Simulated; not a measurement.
# The black arsenene monolayer between two gates

How does the black arsenene monolayer take up charge from its gate?

Program: an electronic-structure code. Level of theory: plane-wave DFT, PBE-D3(BJ), built-in PAW. Results are calculated unless marked as measured.

### 1. The starting structure

The cell holds 4 atoms: 4 As. Cell: a = 4.750 Å, b = 3.680 Å, c = 35.980 Å, α = 90.0°, β = 90.0°, γ = 90.0°. Vacuum lies along c.

As a file:

```cif
data_structure
_symmetry_space_group_name_H-M 'P 1'
_symmetry_Int_Tables_number 1
_cell_length_a 4.7500
_cell_length_b 3.6800
_cell_length_c 35.9800
_cell_angle_alpha 90.000
_cell_angle_beta 90.000
_cell_angle_gamma 90.000
_cell_volume 628.93
loop_
_atom_site_label
_atom_site_type_symbol
_atom_site_fract_x
_atom_site_fract_y
_atom_site_fract_z
_atom_site_occupancy
As1 As 0.09000 0.00000 0.46554 1
As2 As 0.41000 0.50000 0.46832 1
As3 As 0.91000 0.00000 0.53446 1
As4 As 0.59000 0.50000 0.53168 1
```

### 2. Relaxing the slab

The starting cell is a guess, so the in-plane lattice and the atoms are relaxed first, with the slab cut off from its images along the normal.

File input.yaml:

```yaml
crystal:
  lattice:
    - [4.75, 0.0, 0.0]
    - [0.0, 3.68, 0.0]
    - [0.0, 0.0, 35.98]
  atoms:
    - { symbol: As, position: [0.09, 0.0, 0.4655364091] }
    - { symbol: As, position: [0.41, 0.5, 0.468315731] }
    - { symbol: As, position: [0.91, 0.0, 0.5344635909] }
    - { symbol: As, position: [0.59, 0.5, 0.531684269] }
  periodic: [true, true, false]
kpoints:
  mp_grid: { grid: [8, 8, 1] }
hamiltonian:
  xc: pbe
  dispersion: d3bj
scf:
  occupations: { method: fermi_dirac, width: 0.05 }
  convergence: { dr2_threshold: 1.0e-09 }
relax:
  f_tol: 0.004
  max_steps: 90
  cell: {}
output:
  write_potential: true
  write_density: true
  volumetric_format: npy
```

Run with:

```sh
$ dft run input.yaml --threads 4 --pin off --max-ram 16384MiB --backend cpu --events-out ev --progress --plain --runs-dir out
```

Numbers of over 12 decimals in the logs are rounded to 6 here.

Log:

```text
Warning: relax.cell: scf.convergence.dr2_threshold = 1e-9 eV is looser than the 2.56821170234e-10 eV advised for a relaxation that steers and ends on the stress (1e-10 eV for each atom of the cell: 4, times the square of relax.cell.stress_2d_tol = 0.05 N/m over 12.5 Å (the atoms' height at the walk's start and 5 Å past either face), 4.006e-2 GPa, over a crystal's default 0.05). What an SCF threshold leaves in a stress goes as its square root, and in the free energy as the threshold itself, and one threshold admits the most on a small cell: [figures from the program's tests cut] Set scf.convergence.dr2_threshold to 2.56821170234e-10 eV or tighter. [rest of the remark cut]
Engine: dft, aarch64-unknown-linux-gnu
Pseudopotentials: kind: paw
Pseudopotential: As, paw, valence charge 15, recommended cutoff 420 eV (normal), As.paw
Functional definition: PBE
  parameter kappa = 0.804
  parameter beta = 0.066725
  exchange = pbe_x(kappa = kappa, mu = beta*pi^2/3)
  correlation = pbe_c(beta = beta)
Crystal: 4 atoms, lattice volume = 628.930 Å³
Basis set: ecut = 420 eV, 12215 PW (Γ), exchange–correlation on 64×50×486 points (8 copies of the dense FFT grid, shifted against one another)
Bands: 36, of which v1, the nominal top of the filled ones, is band 30 counted from 1 (29 counted from 0)
Symmetry: 4 space group operations
Space group: P2/m (ITA 10), of the structure as read, at distance tolerance 8.6e-5 Å
k-points: 25 of 64
Non-local potential: As, projectors of the file, l = 0: 2, l = 1: 2, l = 2: 3, l = 3: 1
PAW form: soft (Blöchl's): semilocal exchange-correlation on the pseudo side does not see the compensation charge
PAW one-centre angular grid: As, 590 points (default); XC on 64 Gauss nodes
Initial density: superposition of atomic densities (neutral atoms: chi_scale 0, normalization atom), corrected by the library's trained network
Initial wavefunctions: pseudopotential atomic-orbital guess
Functional: x = pbe(κ = 0.804, μ = 0.219515), c = pbe(β = 0.066725)
SCF iter   1: F=—  HF=-19425.020503 eV  |F-HF|=—  |Δ(HF+E_count)|=         —  Δρ=9.18e-4  dr2=1.22e-2  ethr=1.77e-3  ⟨swp⟩=10.0  Hψ=4436  notcnv=0
preconditioner: auto → Resta (q_TF=auto, 1.844 Å⁻¹)  ε∞=1.5  [insulator: Δε(μ)=0.340 eV  Ē_g=9.095 eV  σ=0.050 eV  W_gap=0.94  n_scr=64 (ndim 8)  ℏωp=6.6 eV  f_vac=0.817  D(μ)=0.05/eV (n_scr^D=0)  ε∞_Penn≈1.5  vacuum switching on, ρ_ref=6.0e-3 e/Å³]
SCF iter   2: F=—  HF=-19425.016104 eV  |F-HF|=—  |Δ(HF+E_count)|=   4.40e-3  Δρ=3.95e-4  dr2=8.99e-4  ethr=2.03e-5  ⟨swp⟩=4.2  Hψ=2492  notcnv=0  defer=22
SCF iter   3: F=—  HF=-19425.016705 eV  |F-HF|=—  |Δ(HF+E_count)|=   6.00e-4  Δρ=1.89e-4  dr2=1.58e-4  ethr=1.50e-6  ⟨swp⟩=3.3  Hψ=1285  notcnv=0  defer=22
SCF iter   4: F=—  HF=-19425.017039 eV  |F-HF|=—  |Δ(HF+E_count)|=   3.35e-4  Δρ=5.14e-5  dr2=1.26e-5  ethr=2.64e-7  ⟨swp⟩=2.9  Hψ=1277  notcnv=0  defer=22
SCF iter   5: F=—  HF=-19425.017091 eV  |F-HF|=—  |Δ(HF+E_count)|=   5.16e-5  Δρ=8.94e-6  dr2=4.40e-7  ethr=2.09e-8  ⟨swp⟩=3.0  Hψ=1372  notcnv=0  defer=22
SCF iter   6: F=—  HF=-19425.017113 eV  |F-HF|=—  |Δ(HF+E_count)|=   2.25e-5  Δρ=1.90e-6  dr2=3.93e-8  ethr=7.33e-10  ⟨swp⟩=3.6  Hψ=1933  notcnv=0  defer=22
SCF iter   7: F=—  HF=-19425.017113 eV  |F-HF|=—  |Δ(HF+E_count)|=   1.36e-8  Δρ=7.60e-7  dr2=7.53e-9  ethr=6.54e-11  ⟨swp⟩=3.0  Hψ=1716  notcnv=0  defer=22
SCF iter   8: F=-19425.017113 eV  HF=-19425.017113 eV  |F-HF|=2.79e-9  |Δ(HF+E_count)|=   9.30e-9  Δρ=1.99e-7  dr2=2.06e-10  ethr=1.67e-12  ⟨swp⟩=9.2  Hψ=7000  notcnv=0
SCF 1 converged in 8 iterations: F = -19425.017113 eV  dr2 = 2.06e-10
  greatest PAW one-centre occupation: 0.999 electrons in one spin orbital (limit 2), on the As atom at site 2 (counted from 0), in its partial waves of l = 2
relax step   1: F+E_penalty+E_count = -19425.01711324 eV  Δ(F+E_penalty+E_count) = +0.000e0 eV  max|allowed force component| = 1.609e0 eV/Å  Δτ_max = 0.0000 Å  P = +2.354 N/m  Ω = 628.930 Å³  fix = [c, alpha, beta]  reactions: c +0.000 N/m; beta +0.000 N/m/rad  (8 SCF iters, accepted)
Crystal: 4 atoms, lattice volume = 610.194 Å³
Basis set: ecut = 420 eV, 11801 PW (Γ), exchange–correlation on 64×50×486 points (8 copies of the dense FFT grid, shifted against one another)
Initial density: handed on by an earlier stage of this run
Initial wavefunctions: those handed on with the density
iter 1 solved again at ethr=1.77e-4 eV; its pass at ethr=3.10e-3 eV (dr2=1.06e-1 eV) is discarded
SCF iter   1: F=—  HF=-19425.328144 eV  |F-HF|=—  |Δ(HF+E_count)|=         —  Δρ=4.42e-3  dr2=1.09e-1  ethr=1.77e-4  ⟨swp⟩=2.2  Hψ=5437  notcnv=0
preconditioner: auto → Resta (q_TF=auto, 1.854 Å⁻¹)  ε∞=1.6  [insulator: Δε(μ)=0.606 eV  Ē_g=8.885 eV  σ=0.050 eV  W_gap=1.00  n_scr=64 (ndim 8)  ℏωp=6.7 eV  f_vac=0.815  D(μ)=0.01/eV (n_scr^D=0)  ε∞_Penn≈1.6  vacuum switching on, ρ_ref=5.7e-3 e/Å³]
SCF iter   2: F=—  HF=-19425.306511 eV  |F-HF|=—  |Δ(HF+E_count)|=   2.16e-2  Δρ=2.07e-3  dr2=1.60e-2  ethr=1.77e-4  ⟨swp⟩=3.8  Hψ=1536  notcnv=0  defer=1
SCF iter   3: F=—  HF=-19425.305929 eV  |F-HF|=—  |Δ(HF+E_count)|=   5.82e-4  Δρ=9.91e-4  dr2=3.52e-3  ethr=2.67e-5  ⟨swp⟩=3.2  Hψ=1980  notcnv=0  defer=5
SCF iter   4: F=—  HF=-19425.306200 eV  |F-HF|=—  |Δ(HF+E_count)|=   2.71e-4  Δρ=1.99e-4  dr2=1.84e-4  ethr=5.87e-6  ⟨swp⟩=3.7  Hψ=1957  notcnv=0  defer=5
SCF iter   5: F=—  HF=-19425.306228 eV  |F-HF|=—  |Δ(HF+E_count)|=   2.79e-5  Δρ=2.97e-5  dr2=5.76e-6  ethr=3.07e-7  ⟨swp⟩=3.4  Hψ=1690  notcnv=0  defer=5
SCF iter   6: F=—  HF=-19425.306234 eV  |F-HF|=—  |Δ(HF+E_count)|=   5.84e-6  Δρ=9.49e-6  dr2=9.22e-7  ethr=9.60e-9  ⟨swp⟩=3.7  Hψ=2007  notcnv=0  defer=5
SCF iter   7: F=—  HF=-19425.306234 eV  |F-HF|=—  |Δ(HF+E_count)|=   6.73e-9  Δρ=2.87e-6  dr2=4.82e-8  ethr=1.54e-9  ⟨swp⟩=3.9  Hψ=1909  notcnv=0  defer=5
SCF iter   8: F=—  HF=-19425.306234 eV  |F-HF|=—  |Δ(HF+E_count)|=   4.12e-8  Δρ=7.28e-7  dr2=3.65e-9  ethr=8.03e-11  ⟨swp⟩=4.0  Hψ=1964  notcnv=0  defer=5
SCF iter   9: F=-19425.306234 eV  HF=-19425.306234 eV  |F-HF|=1.46e-10  |Δ(HF+E_count)|=   1.33e-9  Δρ=1.76e-7  dr2=2.19e-10  ethr=1.67e-12  ⟨swp⟩=10.7  Hψ=6148  notcnv=0
SCF 2 converged in 9 iterations: F = -19425.306234 eV  dr2 = 2.19e-10
  greatest PAW one-centre occupation: 0.999 electrons in one spin orbital (limit 2), on the As atom at site 3 (counted from 0), in its partial waves of l = 2
relax step   2: F+E_penalty+E_count = -19425.30623382 eV  Δ(F+E_penalty+E_count) = -2.891e-1 eV  max|allowed force component| = 5.511e-1 eV/Å  Δτ_max = 0.1945 Å  P = +0.042 N/m  Ω = 610.194 Å³  energy of the carried Pulay correction = +3.827e-4 eV  fix = [c, alpha, beta]  reactions: c +0.000 N/m; beta +0.000 N/m/rad  (9 SCF iters, accepted)
Crystal: 4 atoms, lattice volume = 593.425 Å³
Basis set: ecut = 420 eV, 11611 PW (Γ), exchange–correlation on 64×50×486 points (8 copies of the dense FFT grid, shifted against one another)
iter 1 solved again at ethr=5.19e-5 eV; its pass at ethr=3.10e-3 eV (dr2=3.11e-2 eV) is discarded
SCF iter   1: F=—  HF=-19425.393917 eV  |F-HF|=—  |Δ(HF+E_count)|=         —  Δρ=2.52e-3  dr2=3.19e-2  ethr=5.19e-5  ⟨swp⟩=2.5  Hψ=5685  notcnv=0
preconditioner: auto → Resta (q_TF=auto, 1.862 Å⁻¹)  ε∞=1.6  [insulator: Δε(μ)=0.318 eV  Ē_g=8.958 eV  σ=0.050 eV  W_gap=0.92  n_scr=68 (ndim 8)  ℏωp=6.8 eV  f_vac=0.815  D(μ)=0.07/eV (n_scr^D=0)  ε∞_Penn≈1.6  vacuum switching on, ρ_ref=5.8e-3 e/Å³]
SCF iter   2: F=—  HF=-19425.387472 eV  |F-HF|=—  |Δ(HF+E_count)|=   6.44e-3  Δρ=1.22e-3  dr2=4.78e-3  ethr=5.19e-5  ⟨swp⟩=2.6  Hψ=1261  notcnv=0
SCF iter   3: F=—  HF=-19425.387711 eV  |F-HF|=—  |Δ(HF+E_count)|=   2.39e-4  Δρ=4.29e-4  dr2=8.00e-4  ethr=7.96e-6  ⟨swp⟩=3.9  Hψ=1974  notcnv=0
SCF iter   4: F=—  HF=-19425.387692 eV  |F-HF|=—  |Δ(HF+E_count)|=   1.90e-5  Δρ=1.18e-4  dr2=5.34e-5  ethr=1.33e-6  ⟨swp⟩=3.6  Hψ=1883  notcnv=0
SCF iter   5: F=—  HF=-19425.387715 eV  |F-HF|=—  |Δ(HF+E_count)|=   2.22e-5  Δρ=1.78e-5  dr2=3.35e-6  ethr=8.89e-8  ⟨swp⟩=3.5  Hψ=1930  notcnv=0
SCF iter   6: F=—  HF=-19425.387735 eV  |F-HF|=—  |Δ(HF+E_count)|=   2.07e-5  Δρ=7.02e-6  dr2=2.76e-7  ethr=5.59e-9  ⟨swp⟩=3.9  Hψ=1953  notcnv=0
SCF iter   7: F=—  HF=-19425.387735 eV  |F-HF|=—  |Δ(HF+E_count)|=   1.08e-7  Δρ=2.00e-6  dr2=1.74e-8  ethr=4.61e-10  ⟨swp⟩=3.0  Hψ=1289  notcnv=0
SCF iter   8: F=-19425.387735 eV  HF=-19425.387735 eV  |F-HF|=2.91e-11  |Δ(HF+E_count)|=   1.78e-8  Δρ=3.78e-7  dr2=8.50e-10  ethr=1.67e-12  ⟨swp⟩=9.4  Hψ=7101  notcnv=0
SCF 3 converged in 8 iterations: F = -19425.387735 eV  dr2 = 8.50e-10
relax step   3: F+E_penalty+E_count = -19425.38773535 eV  Δ(F+E_penalty+E_count) = -8.150e-2 eV  max|allowed force component| = 4.721e-2 eV/Å  Δτ_max = 0.0988 Å  P = +0.450 N/m  Ω = 593.425 Å³  energy of the carried Pulay correction = +7.352e-4 eV  fix = [c, alpha, beta]  reactions: c +0.000 N/m; beta -0.000 N/m/rad  (8 SCF iters, accepted)
[...]
relax step   4: F+E_penalty+E_count = -19425.39073397 eV  Δ(F+E_penalty+E_count) = -2.999e-3 eV  max|allowed force component| = 1.713e-2 eV/Å  Δτ_max = 0.0115 Å  P = +0.131 N/m  Ω = 599.075 Å³  energy of the carried Pulay correction = +6.153e-4 eV  fix = [c, alpha, beta]  reactions: c -0.000 N/m; beta +0.000 N/m/rad  (7 SCF iters, accepted)
[...]
relax step   5: F+E_penalty+E_count = -19425.39097901 eV  Δ(F+E_penalty+E_count) = -2.450e-4 eV  max|allowed force component| = 6.143e-3 eV/Å  Δτ_max = 0.0020 Å  P = +0.009 N/m  Ω = 600.313 Å³  energy of the carried Pulay correction = +5.892e-4 eV  fix = [c, alpha, beta]  reactions: c +0.000 N/m; beta -0.000 N/m/rad  (6 SCF iters, accepted)
[...]
relax step   6: F+E_penalty+E_count = -19425.39099059 eV  Δ(F+E_penalty+E_count) = -1.158e-5 eV  max|allowed force component| = 1.620e-3 eV/Å  Δτ_max = 0.0008 Å  P = -0.002 N/m  Ω = 600.297 Å³  energy of the carried Pulay correction = +5.896e-4 eV  fix = [c, alpha, beta]  reactions: c +0.000 N/m; beta -0.000 N/m/rad  (5 SCF iters, accepted)
Initial wavefunctions: pseudopotential atomic-orbital guess (no wavefunctions were taken with the density)
iter 1 solved again at ethr=2.73e-7 eV; its pass at ethr=3.10e-3 eV (dr2=1.64e-4 eV) is discarded
SCF iter   1: F=—  HF=-19425.390452 eV  |F-HF|=—  |Δ(HF+E_count)|=         —  Δρ=1.22e-5  dr2=2.26e-7  ethr=2.73e-7  ⟨swp⟩=5.6  Hψ=7761  notcnv=0
preconditioner: auto → Resta (q_TF=auto, 1.859 Å⁻¹)  ε∞=1.6  [insulator: Δε(μ)=0.389 eV  Ē_g=8.915 eV  σ=0.050 eV  W_gap=0.96  n_scr=68 (ndim 8)  ℏωp=6.8 eV  f_vac=0.816  D(μ)=0.04/eV (n_scr^D=0)  ε∞_Penn≈1.6  vacuum switching on, ρ_ref=5.8e-3 e/Å³]
SCF iter   2: F=—  HF=-19425.390493 eV  |F-HF|=—  |Δ(HF+E_count)|=   4.05e-5  Δρ=7.10e-6  dr2=9.66e-8  ethr=3.76e-10  ⟨swp⟩=4.3  Hψ=2358  notcnv=0
SCF iter   3: F=—  HF=-19425.390497 eV  |F-HF|=—  |Δ(HF+E_count)|=   4.18e-6  Δρ=2.24e-6  dr2=8.85e-9  ethr=1.61e-10  ⟨swp⟩=2.2  Hψ=1195  notcnv=0
SCF iter   4: F=-19425.390498 eV  HF=-19425.390498 eV  |F-HF|=9.88e-9  |Δ(HF+E_count)|=   9.49e-7  Δρ=2.84e-7  dr2=6.22e-10  ethr=1.67e-12  ⟨swp⟩=14.6  Hψ=8129  notcnv=0
SCF 7 converged in 4 iterations: F = -19425.390498 eV  dr2 = 6.22e-10
relax step   7: F+E_penalty+E_count = -19425.39049775 eV  Δ(F+E_penalty+E_count) = +4.928e-4 eV  max|allowed force component| = 1.584e-3 eV/Å  Δτ_max = 0.0000 Å  P = -0.003 N/m  Ω = 600.297 Å³  fix = [c, alpha, beta]  reactions: c +0.000 N/m; beta -0.000 N/m/rad  stress off target by 6.72e-3 N/m on what of the cell is left free  SCF on the basis re-selected at this cell (its energy is not comparable with the rows above)  (4 SCF iters)
basis re-selected at this cell: Δ(F+E_penalty+E_count) = +4.928e-4 eV, ΔP = -0.002 N/m vs the last step (what re-selecting the basis moved, of the pressure what is left beyond the Pulay correction that the steps carried, after the strain that the cell walked since its last selection, with what the two solves' SCF thresholds leave and, on support functions, any second-order correction that the steps lacked; it is no m [...]
SCF converged after 4 iterations
Free energy (F): -19425.390498 eV
Harris-Foulkes:  -19425.390498 eV  (|F-HF|=9.88e-9)
Internal energy: -19425.389972 eV  (E = F + TS)
E sigma→0 (E₀):  -19425.390235 eV
Entropy (-TS):   -0.000525 eV (-0.131 meV/atom)
Fermi energy:    -3.992076 eV
--- Per-component energies (eV) ---
  E_band       = -1810.571880
  E_kinetic    = 409.273311
  E_local      = -153774.959869  (includes V_loc(G=0)·N_el)
  E_nonlocal   = -2682.716020
  E_hartree    = 76810.831624
  E_xc         = -315.946890
  E_vxc        = -315.388154  (∫ρ·V_xc dr)
  E_paw        = -7338.606137  (= ΣΔE_a)
  E_vpaw       = 931.558609  (= ΣTr[D̂ρ^β])
  E_aug_tail   = 0.000029  (compensation charges beyond the density's cutoff)
  E_ewald      = 67467.762393
  E_disp       = -1.028414  (pairwise vdW)
  E_smearing   = -0.000525  (= −TS)
  E_closure    = -0.000000  (closes the sum)
  Σ components = -19425.390498   (vs F -19425.390498, Δ=0.00e0)
--- Forces (eV/Å), atoms counted from 1 ---
  atom   1  As    -0.00053587    -0.00000000     0.00158431
  atom   2  As    -0.00077358     0.00000000     0.00158408
  atom   3  As     0.00053587     0.00000000    -0.00158431
  atom   4  As     0.00077358    -0.00000000    -0.00158408
  max |Σ_I F_I| component: 0.00e0 eV/Å
--- 2D stress c σ (N/m, compression-positive) ---
       -0.006720      -0.000000       0.000000
       -0.000000      -0.000204       0.000000
        0.000000       0.000000      -0.000000
  P = ½ c Tr σ = -0.0035 N/m
--- Band table (eV; the first three rows and the last of 25) ---
  k-point 0: bands = [... 26 lower, -7.4352, -6.2425, -5.7720, -4.5250, -3.8089, -2.3884, -1.8129, -1.1069, ... 2 higher]
  k-point 1: bands = [... 26 lower, -7.8321, -6.1731, -6.1395, -4.6663, -3.6614, -1.9175, -1.4351, -1.3480, ... 2 higher]
  k-point 2: bands = [... 26 lower, -7.8176, -6.5403, -5.9444, -5.1157, -3.2329, -3.1748, -1.8384, -1.2214, ... 2 higher]
  k-point 24: bands = [... 26 lower, -8.4988, -8.4983, -6.0711, -6.0701, -1.8190, -1.8176, 0.2990, 0.2992, ... 2 higher]
  the weakly bound empty levels are not read free of the cell's end (no_gap_told)
--- Relaxed structure (6 steps of the walk, 6 accepted, 1 SCFs on fresh bases) ---
  F+E_penalty+E_count = -19425.39049775 eV   max|allowed force component| = 1.584e-3 eV/Å   (the final SCF, on the basis selected at the relaxed cell)
  cell:  # Å, volume = 600.2972 Å³
    - [4.512235, 0.0, 0]
    - [0.0, 3.697545, 0.0]
    - [0, 0.0, 35.98]
  atoms:
    - { symbol: As, position: [0.062836, 0.0, 0.466582] }
    - { symbol: As, position: [0.437250, 0.500000, 0.466582] }
    - { symbol: As, position: [0.937164, 0.0, 0.533418] }
    - { symbol: As, position: [0.562750, 0.500000, 0.533418] }
```

It took 52 s on 4 threads of Arm Neoverse V2, shared host; peak memory 1.2 GiB.

The steps of the relaxation:

```tsv
step	energy less that of the first step (eV)	largest force component (eV/Å)	volume (Å³)
1	0.0000	1.6093	628.93
2	-0.2891	0.5511	610.19
3	-0.3706	0.0472	593.42
4	-0.3736	0.0171	599.07
5	-0.3739	0.0061	600.31
6	-0.3739	0.0016	600.30
7*	-0.3734	0.0016	600.30
```

Relaxation steps marked * repeat the geometry before them on a plane-wave basis chosen anew for their cell, so energy and pressure can jump there.

The run keeps the 4 symmetry operations that it works with, so distortions that break them were not tested.

```tsv
cell as run	before	after	change
a (Å)	4.750	4.512	-5.0 %
b (Å)	3.680	3.698	+0.5 %
```

The atoms that moved most (Å, along periodic axes as changes of fractional coordinates times the final cell, across vacuum about the mean position):

```tsv
atom	dx	dy	dz	length
As2	0.123	0.000	-0.062	0.138
As4	-0.123	0.000	0.062	0.138
As1	-0.123	0.000	0.038	0.128
As3	0.123	0.000	-0.038	0.128
```

Numbers from this step:

| Property | Result |
| --- | --- |
| energy at zero smearing | -19425.3902 eV |

The lattice constant a goes from 4.750 to 4.512 Å.

(Continued in part 2 of 4.)

[Logs are printed without paths, hosts, clocks, repeated set-up lines and the standing remarks that a program may print on its own settings, such as how far it seeks lower states.]

[Hosts, paths, dates, database ids (printed as entryN), source tags and the programs' standing remarks are cut or masked in the printed files.]

[Maps of the electrostatic potential energy from the program leave out the sawtooth potential of an applied field or a dipole correction, so their vacuum need not be flat; planar profiles and work functions include it.]
